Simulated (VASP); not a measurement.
# HfS2 in VASP: a series of runs

The runs below take HfS2 through single point, with PBE+D3(BJ).

All numbers are computed with VASP 6.6.1; they aren't measurements. Logs are shortened: lines on timing, memory, paths and dates and some standing lists are left out, and cuts for length are marked.

## (1) The structure

The cell holds a slab with vacuum, 3 atoms: a = 3.784 Å, b = 3.784 Å, c = 32.000 Å, α = 90.00°, β = 90.00°, γ = 120.00°.

The cell was built by a generator and needn't be a form met in nature.

## (2) Single point, PBE+D3(BJ) (the lower layer alone in the bilayer's cell)

INCAR reads:

```
SYSTEM = HfS2
  PREC = Accurate
  ENCUT = 520
  EDIFF = 1E-6
  ISMEAR = 0
  SIGMA = 0.05
  LREAL = .False.
  LASPH = .True.
  NELM = 100
  ALGO = Normal
  ISIF = 2
  LWAVE = .False.
  LCHARG = .True.
  LDIPOL = .True.
  IDIPOL = 3
  DIPOL = 0.5 0.5 0.255
  GGA = PE
  IVDW = 12
  LELF = .True.
  LVHAR = .True.
  LVACPOTAV = .True.
  NBANDS = 18
```

KPOINTS reads:

```
regular mesh
0
Gamma
  9 9 1
  0 0 0
```

POSCAR reads:

```
HfS2
1.0
    3.6183553018      0.0000000000      0.0000000000
   -1.8091776509      3.1335876113      0.0000000000
    0.0000000000      0.0000000000     23.3218276979
Hf S
1 2
Direct
    0.0000000000      0.0000000000      0.2553597858
    0.3333333333      0.6666666667      0.3177672841
    0.6666666667      0.3333333333      0.1929522874
```

Potentials or basis: VASP PAW PBE potentials, release 64 (Hf_pv, S).

On the command line:

```sh
$ cat potpaw_PBE.64/Hf_pv/POTCAR potpaw_PBE.64/S/POTCAR > POTCAR
$ mpirun -np 1 vasp_std > vasp.out
```

OUTCAR:

```text
SYSTEM = HfS2
   PREC = Accurate
   ENCUT = 520
   EDIFF = 1E-6
   ISMEAR = 0
   LREAL = .False.
   LASPH = .True.
   NELM = 100
   ISIF = 2
   GGA = PE
   IVDW = 12
 IVDW          = 12

 ion  position               nearest neighbor table
   1  0.000  0.000  0.255-   2 2.55   2 2.55   2 2.55   3 2.55   3 2.55   3 2.55
   2  0.333  0.667  0.318-   1 2.55   1 2.55   1 2.55
   3  0.667  0.333  0.193-   1 2.55   1 2.55   1 2.55

  LATTYP: Found a hexagonal cell.
 ALAT       =     3.6183553018
 C/A-ratio  =     6.4454222299

  Lattice vectors:

 A1 = (   3.6183553018,   0.0000000000,   0.0000000000)
 A2 = (  -1.8091776509,   3.1335876113,   0.0000000000)
 A3 = (   0.0000000000,   0.0000000000,  23.3218276979)

Analysis of symmetry for initial positions (statically):
=====================================================================
 Subroutine PRICEL returns:
 Original cell was already a primitive cell.

 Routine SETGRP: Setting up the symmetry group for a
 hexagonal supercell.

 Subroutine GETGRP returns: Found 12 space group operations
 (whereof  6 operations were pure point group operations)
 out of a pool of 24 trial point group operations.

The static configuration has the point symmetry C_3v.
 The point group associated with its full space group is D_3d.

Analysis of symmetry for dynamics (positions and initial velocities):
=====================================================================
 Subroutine PRICEL returns:
 Original cell was already a primitive cell.

 Routine SETGRP: Setting up the symmetry group for a
 hexagonal supercell.

 Subroutine GETGRP returns: Found 12 space group operations
 (whereof  6 operations were pure point group operations)
 out of a pool of 24 trial point group operations.

The dynamic configuration has the point symmetry C_3v.
 The point group associated with its full space group is D_3d.

 Subroutine INISYM returns: Found 12 space group operations
 (whereof  6 operations are pure point group operations),
 and found     1 'primitive' translations

----------------------------------------------------------------------------------------

                                     Primitive cell

  volume of cell :     264.4330

  direct lattice vectors                    reciprocal lattice vectors
     3.618355302  0.000000000  0.000000000     0.276368658  0.159561519  0.000000000
    -1.809177651  3.133587611  0.000000000     0.000000000  0.319123039  0.000000000
     0.000000000  0.000000000 23.321827698     0.000000000  0.000000000  0.042878286

  length of vectors
     3.618355302  3.618355302 23.321827698     0.319123039  0.319123039  0.042878286

  position of ions in fractional coordinates (direct lattice)
     0.000000000  0.000000000  0.255359786
     0.333333333  0.666666667  0.317767284
     0.666666667  0.333333333  0.192952287

  ion indices of the primitive-cell ions
   primitive index   ion index
                 1           1
                 2           2
                 3           3

----------------------------------------------------------------------------------------

 KPOINTS: regular mesh

Automatic generation of k-mesh.
 Grid dimensions read from file:
 generate k-points for:    9    9    1

 Generating k-lattice:

  Cartesian coordinates                     Fractional coordinates (reciprocal lattice)
     0.030707629  0.017729058  0.000000000     0.111111111 -0.000000000  0.000000000
     0.000000000  0.035458115  0.000000000     0.000000000  0.111111111  0.000000000
     0.000000000  0.000000000  0.042878286     0.000000000  0.000000000  1.000000000

  Length of vectors
     0.035458115  0.035458115  0.042878286

  Shift w.r.t. Gamma in fractional coordinates (k-lattice)
     0.000000000  0.000000000  0.000000000

 Subroutine IBZKPT returns following result:
 ===========================================

 Found     12 irreducible k-points:

 Following reciprocal coordinates:
            Coordinates               Weight
  0.000000  0.000000  0.000000      1.000000
  0.111111 -0.000000  0.000000      6.000000
  0.222222 -0.000000  0.000000      6.000000
  0.333333 -0.000000  0.000000      6.000000
  0.444444 -0.000000  0.000000      6.000000
  0.111111  0.111111  0.000000      6.000000
  0.222222  0.111111  0.000000     12.000000
  0.333333  0.111111  0.000000     12.000000
  0.444444  0.111111  0.000000      6.000000
  0.222222  0.222222  0.000000      6.000000
  0.333333  0.222222  0.000000     12.000000
  0.333333  0.333333  0.000000      2.000000
   k-points           NKPTS =     12   k-points in BZ     NKDIM =     12   number of bands    NBANDS=     18
   number of dos      NEDOS =    301   number of ions     NIONS =      3
   total plane-waves  NPLWV = 141120
   dimension x,y,z NGX =    28 NGY =   28 NGZ =  180
   dimension x,y,z NGXF=    56 NGYF=   56 NGZF=  360
   ions per type =               1   2
   NGX,Y,Z   is equivalent  to a cutoff of  12.86, 12.86, 12.83 a.u.
   NGXF,Y,Z  is equivalent  to a cutoff of  25.73, 25.73, 25.66 a.u.
 SYSTEM =  HfS2
   PREC   = accura    normal or accurate (medium, high low for compatibility)
   ISTART =      0    job   : 0-new  1-cont  2-samecut
   ICHARG =      2    charge: 1-file 2-atom 10-const
   ISPIN  =      1    spin polarized calculation?
   LNONCOLLINEAR =      F non collinear calculations
   LSORBIT =      F    spin-orbit coupling
   LASPH  =      T    aspherical Exc in radial PAW
   ENCUT  =  520.0 eV  38.22 Ry    6.18 a.u.   6.73  6.73 43.36*2*pi/ulx,y,z
   NELM   =    100;   NELMIN=  2; NELMDL= -5     # of ELM steps
   EDIFF  = 0.1E-05   stopping-criterion for ELM
   LREAL  =      F    real-space projection
   EDIFFG = 0.1E-04   stopping-criterion for IOM
   NSW    =      0    number of steps for IOM
   IBRION =     -1    ionic relax: 0-MD 1-quasi-New 2-CG
   NFREE  =      0    steps in history (QN), initial steepest desc. (CG)
   ISIF   =      2    stress and relaxation
   ISYM   =      2    0-nonsym 1-usesym 2-fastsym
   POTIM  = 0.5000    time-step for ionic-motion
   TEBEG  =    0.0;   TEEND  =   0.0 temperature during run
   PSTRESS=    0.0 pullay stress
   NELECT =      22.0000    total number of electrons
   NUPDOWN=      -1.0000    fix difference up-down
   EMIN   =  10.00;   EMAX   =-10.00  energy-range for DOS
   EFERMI =   0.00;   METHOD = LEGACY
   ISMEAR =     0;   SIGMA  =   0.05  broadening in eV -4-tet -1-fermi 0-gaus
   EFERMI_NEDOS =   21; number of points for ismear=-14 and -15
   IALGO  =     38    algorithm
   IMIX   =      4    mixing-type and parameters
     AMIX     =   0.40;   BMIX     =  1.00
     AMIX_MAG =   1.60;   BMIX_MAG =  1.00
  volume/ion in A,a.u.               =      88.14       594.83
  Fermi-wavevector in a.u.,A,eV,Ry     =   0.714678  1.350546  6.949378  0.510765
  Thomas-Fermi vector in A             =   1.802641
   LORBIT       =      0    0 simple, 1 ext, 2 COOP (PROOUT), +10 PAW based schemes
   GGA     = PE    functional components
   LHFCALC =     F    Hartree Fock is set to
   AEXX    =    0.0000 exact exchange contribution
   IVDW    =    12    specifies the selected vdW correction
   LEPSILON=     F    determine dielectric tensor
   LRPA    =     F    only Hartree local field effects (RPA)
 non-spin polarized calculation
 Gauss-broadening in eV      SIGMA  =   0.05
  energy-cutoff  :      520.00
  volume of cell :      264.43
 maximum number of plane-waves:      7148
 NGX is ok and might be reduce to    28
   NGX = 13   NGY = 13   NGZ = 87

 dipolmoment           0.000000      0.000000      0.000005 electrons x Angstroem

 number of electron      22.0000000 magnetization

 dipolmoment           0.000000      0.000000     -0.000001 electrons x Angstroem

 Free energy of the ion-electron system (eV)
  ---------------------------------------------------
  ext. energy  EPLUGINS =         0.00000000
  ---------------------------------------------------
  free energy    TOTEN  =       -22.91975023 eV

  energy without entropy =      -22.91975023  energy(sigma->0) =      -22.91975023

 E-fermi :  -3.5961     XC(G=0):  -2.8631

 val. band max:       -3.9334572319   @ k =   0.0000   0.0000   0.0000
 cond. band min:      -2.6868636548   @ k =   0.4444  -0.0000   0.0000
 fundamental gap:      1.2465935771
 Fermi energy:        -3.5961018829

 k-point     1 :       0.0000    0.0000    0.0000
  band No.  band energies     occupation
      1     -34.5891      2.00000
      2     -34.4769      2.00000
      3     -34.4769      2.00000
      4     -16.7811      2.00000
      5     -15.3945      2.00000
      6      -8.0469      2.00000
[... 10 lines left out ...]
     17       1.7864      0.00000
     18       2.0297      0.00000

 k-point     2 :       0.1111   -0.0000    0.0000
  band No.  band energies     occupation
      1     -34.5846      2.00000
      2     -34.5004      2.00000
      3     -34.4822      2.00000
      4     -16.6389      2.00000
      5     -15.4022      2.00000
      6      -7.8894      2.00000
[... 10 lines left out ...]
     17       1.8103      0.00000
     18       2.3106      0.00000

 k-point     3 :       0.2222   -0.0000    0.0000
  band No.  band energies     occupation
      1     -34.5736      2.00000
      2     -34.5588      2.00000
      3     -34.4955      2.00000
      4     -16.2616      2.00000
      5     -15.4167      2.00000
      6      -7.5569      2.00000
[... 10 lines left out ...]
     17       2.6316      0.00000
     18       2.9483      0.00000

 k-point     4 :       0.3333   -0.0000    0.0000
  band No.  band energies     occupation
      1     -34.6255      2.00000
      2     -34.5596      2.00000
      3     -34.5106      2.00000
      4     -15.8308      2.00000
      5     -15.3816      2.00000
      6      -7.9555      2.00000
[... 10 lines left out ...]
     17       2.7684      0.00000
     18       3.6698      0.00000

 k-point     5 :       0.4444   -0.0000    0.0000
  band No.  band energies     occupation
      1     -34.6679      2.00000
      2     -34.5511      2.00000
      3     -34.5205      2.00000
      4     -15.6625      2.00000
      5     -15.1981      2.00000
      6      -8.5975      2.00000
[... 10 lines left out ...]
     17       2.7594      0.00000
     18       3.1125      0.00000

 k-point     6 :       0.1111    0.1111    0.0000
  band No.  band energies     occupation
      1     -34.5766      2.00000
      2     -34.5395      2.00000
      3     -34.4936      2.00000
      4     -16.3774      2.00000
      5     -15.4146      2.00000
      6      -7.6118      2.00000
[... 10 lines left out ...]
     17       2.4453      0.00000
     18       2.7705      0.00000

 k-point     7 :       0.2222    0.1111    0.0000
  band No.  band energies     occupation
      1     -34.5970      2.00000
      2     -34.5642      2.00000
      3     -34.5126      2.00000
      4     -15.9530      2.00000
      5     -15.4214      2.00000
      6      -7.5362      2.00000
[... 10 lines left out ...]
     17       3.2191      0.00000
     18       3.5071      0.00000

 k-point     8 :       0.3333    0.1111    0.0000
  band No.  band energies     occupation
      1     -34.6466      2.00000
      2     -34.5534      2.00000
      3     -34.5297      2.00000
      4     -15.6374      2.00000
      5     -15.3172      2.00000
      6      -8.2068      2.00000
[... 10 lines left out ...]
     17       3.0128      0.00000
     18       3.5691      0.00000

 k-point     9 :       0.4444    0.1111    0.0000
  band No.  band energies     occupation
      1     -34.6660      2.00000
      2     -34.5489      2.00000
      3     -34.5366      2.00000
      4     -15.5914      2.00000
      5     -15.1777      2.00000
      6      -8.5461      2.00000
[... 10 lines left out ...]
     17       2.9910      0.00000
     18       3.5762      0.00000

 k-point    10 :       0.2222    0.2222    0.0000
  band No.  band energies     occupation
      1     -34.6282      2.00000
      2     -34.5554      2.00000
      3     -34.5424      2.00000
      4     -15.5748      2.00000
      5     -15.4196      2.00000
      6      -7.7758      2.00000
[... 10 lines left out ...]
     17       3.8460      0.00000
     18       4.1023      0.00000

 k-point    11 :       0.3333    0.2222    0.0000
  band No.  band energies     occupation
      1     -34.6429      2.00000
      2     -34.5694      2.00000
      3     -34.5475      2.00000
      4     -15.4455      2.00000
      5     -15.2750      2.00000
      6      -8.0870      2.00000
[... 10 lines left out ...]
     17       3.7939      0.00000
     18       4.1537      0.00000

 k-point    12 :       0.3333    0.3333    0.0000
  band No.  band energies     occupation
      1     -34.6132      2.00000
      2     -34.6132      2.00000
      3     -34.5454      2.00000
      4     -15.3134      2.00000
      5     -15.3134      2.00000
      6      -7.6718      2.00000
[... 10 lines left out ...]
     17       4.0154      0.00000
     18       5.2242      0.00000

------------------------ aborting loop because EDIFF is reached ----------------------------------------

 Edisp (eV)   -0.68559

 E8    (eV) :    -0.3147

  FORCE on cell =-STRESS in cart. coord.  units (eV):
  Direction    XX          YY          ZZ          XY          YZ          ZX
  --------------------------------------------------------------------------------------
  -------------------------------------------------------------------------------------
  Total      -0.26483    -0.26483    -0.21940    -0.00000     0.00000     0.00000
  in kB      -1.60456    -1.60456    -1.32932    -0.00000     0.00000     0.00000
  external pressure =       -1.51 kB  Pullay stress =        0.00 kB

 VOLUME and BASIS-vectors are now :
 -----------------------------------------------------------------------------
  energy-cutoff  :      520.00
  volume of cell :      264.43
      direct lattice vectors                 reciprocal lattice vectors
     3.618355302  0.000000000  0.000000000     0.276368658  0.159561519  0.000000000
    -1.809177651  3.133587611  0.000000000     0.000000000  0.319123039  0.000000000
     0.000000000  0.000000000 23.321827698     0.000000000  0.000000000  0.042878286

 POSITION                                       TOTAL-FORCE (eV/Angst)
 -----------------------------------------------------------------------------------
      0.00000      0.00000      5.95546         0.000000      0.000000     -0.000000
     -0.00000      2.08906      7.41091        -0.000000     -0.000000     -0.068194
      1.80918      1.04453      4.50000         0.000000      0.000000      0.068194
 -----------------------------------------------------------------------------------
    total drift:                                0.000000      0.000000     -0.000027

  FREE ENERGIE OF THE ION-ELECTRON SYSTEM (eV)
  ---------------------------------------------------
  free  energy   TOTEN  =       -23.6053446035 eV

  energy  without entropy=      -23.6053446035  energy(sigma->0) =      -23.60534460

 vacuum level on the upper side and lower side of the slab         2.413         2.413
```

Wall time 61 s (1 thread of Intel Xeon 6975P-C (Granite Rapids), shared host); peak memory 0.4 GiB.

What came out:

| Property | Result |
| --- | --- |
| Free energy | -23.6053 eV |
| Largest force | 0.068 eV/Å |
| Band gap on the k mesh | 1.25 eV, indirect (least direct gap 2.08 eV) |
| Dispersion energy per atom | -0.229 eV |
| Ionisation potential of the upper face | 6.35 eV |

Forces in eV/Å, atoms in the order of the input:
```
Hf   0.000  0.000  0.000
S    0.000  0.000 -0.068
S    0.000  0.000  0.068
```

Caveat: spin-orbit coupling is left out, which moves the levels of the heavy elements.

## (3) Single point, PBE+D3(BJ)

INCAR reads:

```
PREC = Accurate
ENCUT = 520
EDIFF = 1E-7
ISMEAR = 0
SIGMA = 0.1
LREAL = F
LASPH = T
NELM = 100
ALGO = Normal
ISIF = 2
LWAVE = F
LCHARG = F
LDIPOL = T
IDIPOL = 3
DIPOL = 0.5 0.5 0.500
GGA = PE
IVDW = 12
NBANDS = 18
```

KPOINTS reads:

```
regular mesh
0
Gamma
  6 6 1
```

POSCAR reads:

```
HfS2
1.0
    3.7835880000      0.0000000000      0.0000000000
   -1.8917940000      3.2766833255      0.0000000000
    0.0000000000      0.0000000000     32.0000000000
Hf S
1 2
Direct
    0.0000000000      0.0000000000      0.5000000000
    0.3333333333      0.6666666667      0.5501420627
    0.6666666667      0.3333333333      0.4498579373
```

Potentials or basis: VASP PAW PBE potentials, release 64 (Hf_pv, S).

On the command line:

```sh
$ cat potpaw_PBE.64/Hf_pv/POTCAR potpaw_PBE.64/S/POTCAR > POTCAR
$ mpirun -np 1 vasp_std > vasp.out
```

Wall time 66 s (1 thread of Intel Xeon 6975P-C (Granite Rapids), shared host); peak memory 0.43 GiB.

Results (log left out):

- Free energy: -22.9309 eV
- Largest force: 2.169 eV/Å
- Band gap on the k mesh: 1.11 eV, indirect (least direct gap 1.97 eV)
- Dispersion energy per atom: -0.200 eV

Forces in eV/Å, atoms in the order of the input:
```
Hf   0.000  0.000  0.000
S    0.000  0.000 -2.169
S    0.000  0.000  2.169
```

Levels at points of the mesh, in eV from the valence-band top:
| k point | band 7 | band 8 | band 9 | band 10 | band 11 | band 12 | band 13 | band 14 | band 15 | band 16 |
| --- | --- | --- | --- | --- | --- | --- | --- | --- | --- | --- |
| (0.00, 0.00, 0.00) | -1.93 | -1.93 | -0.82 | 0.00 | 0.00 | 1.98 | 1.98 | 2.28 | 4.59 | 4.68 |
| (0.50, 0.00, 0.00) | -2.65 | -2.02 | -1.90 | -1.23 | -0.86 | 1.11 | 3.59 | 3.72 | 5.14 | 5.61 |

Caveat: spin-orbit coupling is left out, which moves the levels of the heavy elements. As with any semilocal functional, this PBE gap is likely too small.

[end of part 1 of 2]
